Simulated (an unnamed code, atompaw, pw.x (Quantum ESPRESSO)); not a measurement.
## From atom to crystal: PAW (atompaw) potential for caesium

atompaw 4.2.0.5 input, output lines left out:

```
Cs 55
LDA-PW scalarrelativistic loggrid 2001 logderivrange -4 5 226
6 6 5 0 0 0
6 0 0.5
6 1 0.5
5 2 0
0 0 0
c
c
c
c
v
v
c
c
c
v
v
c
c
v
2
3.00 2.65 1.95 1.95
n
n
y
7.46
n
custom polynom vanderbiltortho sinc
bessel
2.35
2.85
3.00
3.00
3.00
3.00
```

Atomic tests: cutoffs needed: 8 Ry and 15 Ry (the cutoffs (Ry, on a coarse ladder) from which the occupation-weighted sum of valence levels, in a spherical-Bessel basis at the reference potential, stays within 10 and 1 mRy of its value at 400 Ry); ghost test: no extra level below or beside the all-electron valence levels (s, p, d, f tested) (spherical-Bessel basis up to 400 Ry, 20 bohr box); lowest eigenvalue of the overlap operator: 0.45 (s channel).

Crystal test: sc Cs in pw.x 7.5, no spin, 8³ k-points, Fermi–Dirac smearing 0.01 Ry, cutoffs 40/400 Ry. The reference is all-electron LAPW (unnamed code) with the same functional, mesh and smearing; V0 and B0 come from Birch–Murnaghan fits to the pressures at five volumes. Errors are pseudo minus all-electron; Δ is the rms difference of the E(V) curves that follow from these fits, minima aligned, over ±6 % about the mean V0. Mesh and smearing are coarse, so the numbers serve the comparison and aren't converged zero-temperature values; the lattice is a test structure that the element need not adopt.

```json
{"V (Å³/atom)": "99.073", "P all-electron (GPa)": "0.09", "P pseudo (GPa)": "0.09"}
{"V (Å³/atom)": "101.680", "P all-electron (GPa)": "0.04", "P pseudo (GPa)": "0.04"}
{"V (Å³/atom)": "104.287", "P all-electron (GPa)": "-0.00", "P pseudo (GPa)": "-0.00"}
{"V (Å³/atom)": "106.894", "P all-electron (GPa)": "-0.04", "P pseudo (GPa)": "-0.04"}
{"V (Å³/atom)": "109.501", "P all-electron (GPa)": "-0.08", "P pseudo (GPa)": "-0.08"}
```

All-electron: a0 = 4.705 Å (V0 = 104.14 Å³/atom), B0 = 1.7 GPa.

Pseudopotential: mean pressure error (GPa): +0.00; a0 (Å): 4.706; a0 error (%): +0.03; B0 error (%): +0.1; Δ (meV/atom): 0.0.

**Question.** At the middle volume, how do free energy and pressure move when the wave cutoff is lowered (ecutrho held at 400 Ry)?

**Answer.**

```json
{"cutoff (Ry)": "18", "shift of F (meV/atom)": "+1.9", "shift of P (GPa)": "+0.00"}
{"cutoff (Ry)": "24", "shift of F (meV/atom)": "+0.6", "shift of P (GPa)": "-0.01"}
{"cutoff (Ry)": "32", "shift of F (meV/atom)": "+0.2", "shift of P (GPa)": "-0.00"}
```

The run at the middle volume (35 k-points, 9 iterations) took about 20 s on one core of a shared host (Intel(R) Xeon(R) 6975P-C, 384 threads, 2976 GiB, load 124).
